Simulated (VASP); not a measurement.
The system is Mg2ZnO3.

```
Mg Zn O
1.0
     4.90000   -2.83000    0.00000
     4.90000    2.83000    0.00000
     0.00000    0.00000    5.20000
Mg Zn O
4 2 6
Direct
  0.83500 0.50500 0.50000
  0.50500 0.83500 0.00000
  0.16500 0.49500 0.00000
  0.49500 0.16500 0.50000
  0.16800 0.83200 0.49500
  0.83200 0.16800 0.99500
  0.48500 0.83500 0.39000
  0.16500 0.51500 0.39000
  0.85500 0.14500 0.37000
  0.83500 0.48500 0.89000
  0.51500 0.16500 0.89000
  0.14500 0.85500 0.87000
```

The cell was built by a generator and needn't be a form met in nature.

| Item | Value |
| --- | --- |
| Program | VASP 6.6.1 |
| Task | relaxation of cell and atoms |
| Functional | PBE |
| Potentials or basis | VASP PAW PBE potentials, release 64 (Mg, Zn, O) |
| Cutoff | 520 eV |
| k mesh | 3 × 3 × 3 |
| Occupations | gaussian, width 0.15 eV |
| Spin | no spin polarisation |

At the start: pressure 5.0 GPa; volume 12.02 Å³/atom.

**Question.** How do energy, volume and symmetry change on relaxing?

**Answer.** Over 8 steps the energy falls by 74.4 meV/atom and the volume is 12.21 Å³/atom (+1.6 %); space group Cmc2_1 (No. 36, to 0.05 Å).

The path:
| step | energy change (eV) | largest force (eV/Å) | pressure (GPa) | volume (Å³) |
| --- | --- | --- | --- | --- |
| 1 | 0.0000 | 2.4061 | 4.97 | 144.22 |
| 2 | -0.7870 | 0.5778 | -4.29 | 152.14 |
| 3 | -0.7895 | 0.6636 | -3.26 | 151.56 |
| 4 | -0.8886 | 0.1442 | -0.22 | 146.78 |
| 5 | -0.8885 | 0.1271 | 0.94 | 146.39 |
| 6 | -0.8887 | 0.1450 | -0.23 | 146.64 |
| 7 | -0.8886 | 0.1327 | 0.15 | 146.51 |
| 8 | -0.8934 | 0.0635 | -0.13 | 146.58 |

Final structure:
```
CELL_PARAMETERS angstrom
4.92929 -2.85061 0.00000
4.92929 2.85061 0.00000
0.00000 0.00000 5.21568
ATOMIC_POSITIONS crystal
Mg 0.83378 0.49849 0.49956
Mg 0.49849 0.83378 0.99956
Mg 0.16622 0.50151 0.99956
Mg 0.50151 0.16622 0.49956
Zn 0.16720 0.83280 0.49711
Zn 0.83280 0.16720 0.99711
O 0.50457 0.83250 0.38255
O 0.16750 0.49543 0.38255
O 0.83151 0.16849 0.38368
O 0.83250 0.50457 0.88255
O 0.49543 0.16750 0.88255
O 0.16849 0.83151 0.88368
```

Caveat: the k mesh is coarse (spacing up to 0.43 Å⁻¹), so the values aren't converged.

The PBE cell relaxation behind this (12 atoms in its input) took 94 s of wall time on one MPI rank of AMD EPYC 9R14 (Zen 4). The command was `mpirun -np 1 vasp_std > vasp.out`. The host was shared with other jobs.
